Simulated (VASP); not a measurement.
# CH₃: hyperfine tensors, by functional

CH₃, molecule in box, 4 atoms in the cell.

| Functional | Contact coupling of H (MHz) | Contact coupling of C (MHz) |
|---|---|---|
| PBE | -66.1 | 71.5 |
| HSE06 | -74.7 | 91.9 |
| PBE0 | -74.5 | 91.8 |

## Input of the first row

INCAR:
```
SYSTEM = H3C
ALGO = Normal
EDIFF = 1E-7
ENCUT = 600
GGA = PE
ISMEAR = 0
ISPIN = 2
LASPH = .TRUE.
LCHARG = .FALSE.
LHYPERFINE = .TRUE.
LORBIT = 11
LREAL = .FALSE.
LWAVE = .FALSE.
MAGMOM = 0.25 0.25 0.25 0.25
NELM = 120
NGYROMAG = 10.7084 42.5775
NUPDOWN = 1
PREC = Accurate
SIGMA = 0.01
```

KPOINTS:
```
k-points
0
Gamma
  1 1 1
```

POSCAR:
```
H3C
1.0
   10.0000000000      0.0000000000      0.0000000000
    0.0000000000     10.0000000000      0.0000000000
    0.0000000000      0.0000000000      9.0000000000
C H
1 3
Direct
    0.4809468943      0.4911230966      0.5001938764
    0.5879896758      0.4728642958      0.5039651933
    0.4118030321      0.4074739490      0.4946663818
    0.4430833978      0.5929256586      0.5018765484
```

Commands:
```
cat potpaw_PBE.64/C/POTCAR potpaw_PBE.64/H/POTCAR > POTCAR
mpirun -np 4 vasp_gam > vasp.out
```

VASP 6.6.1 took 76 s on 4 cores (Intel Xeon Platinum 8259CL @ 2.50GHz (Skylake/Cascade Lake)), a shared host.
